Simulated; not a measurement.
**Property card for HgSbS**

All numbers below come from DFT PBE, scalar-relativistic, plane waves, PAW.

Cutoff 420 eV; k points 6×6×10 on the computed 6-atom cell (Γ-centred); Gaussian smearing, width 0.10 eV; no spin polarisation.

The structure is relaxed at this level of theory with its symmetry kept, and needn't be the ground state of this composition.

```
Hg Sb S
1.0
     5.99526    0.00000    0.00000
     0.00000    7.48195    0.00000
     0.00000    0.00000    4.19683
Hg Sb S
2 2 2
Direct
  0.50000 0.25001 0.48658
  0.50000 0.74999 0.48658
  0.00000 0.24999 0.46564
  0.00000 0.75001 0.46564
  0.00000 0.00000 0.04738
  0.00000 0.50000 0.04744
```

- Space group: Pmm2 (No. 25)
- Volume per atom: 211.7 bohr³
- Formation energy from the elements' standard states (uncorrected): -0.032 eV/atom
- Kohn–Sham band gap: none (metal)
- Density of states at the Fermi level: 2.1 states/eV per cell
- Orbital (Löwdin) character within 0.5 eV of the Fermi level: Sb 5p 54 %, S 3p 19 %, Hg 6s 9 %, unprojected 9 %
- Bader charge by site (e): Hg (2 in the cell) -0.02, Sb (2 in the cell) 0.84, S (2 in the cell) -0.82

Spin-orbit coupling is left out, which matters for the bands of heavy elements.

The cell was found from a structure generator's guess, not taken from experiment. Löwdin shares on free-atom orbitals overweight diffuse shells.

Wall time of the runs with 6 atoms in the input, where recorded: PBE single point, 6 min; PBE cell relaxation, 12 min. They ran on one thread of Arm Neoverse V2. Launch command: `dft run input.yaml --threads 1 --pin off --max-ram 2560MiB --backend cpu --events-out ev --progress --plain --runs-dir out`. Each time covers all that its run computed. The hosts were shared, and the program was a development build.
